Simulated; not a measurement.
CsCl (zincblende), relaxed with r2SCAN: it is cubic, F-43m (No. 216); conventional cell a = 7.811 Å, 59.58 Å³ an atom. Cs has 4 Cl at 3.38 Å; Cl has 4 Cs at 3.38 Å. One-shot G0W0@PBE in a plane-wave code on a 4×4×4 mesh (contour deformation, no spin-orbit coupling), from a PBE gap of 4.331 eV over the mesh points (the G0W0 gap is indirect on the mesh); the number N of bands summed and the screening cutoff rise together. Simulation only: spin-unpolarised, and no claim that this is the phase found in nature.

```
  N  cutoff (eV)  1000/N  G0W0 gap (eV)
201           80   4.975          6.875
456          140   2.193          7.069
```

**Lay a straight line in 1000/N through these rows.** The slope is -0.0697 eV per unit of 1000/N and the intercept 7.222 eV.

**Predict the gap at N = 831 (210 eV).** 7.222 + (-0.0697) × 1.203 = 7.138 eV; the run gives 7.178 eV, +0.040 eV from the line.

**With that run's result added, what limit do the last two rows suggest?** Their slope is (7.178 − 7.069)/(1.203 − 2.193) = -0.1101, which meets 1/N = 0 at 7.31 eV, against 7.222 eV from the first line. The slope steepens, so 1/N isn't yet asymptotic and the true limit probably lies higher still; the k mesh isn't extrapolated.

Spin-orbit coupling is left out.

Timing: 3 timed runs behind this (inputs of 2 atoms) took 30 s to 17 min of wall time each, on 2 threads of Arm Neoverse V2. Launch command: `dft run input.yaml --threads 2 --pin off --max-ram 3686MiB --backend cpu --events-out ev --progress --plain --runs-dir out`. The hosts were shared, and the program was a development build.
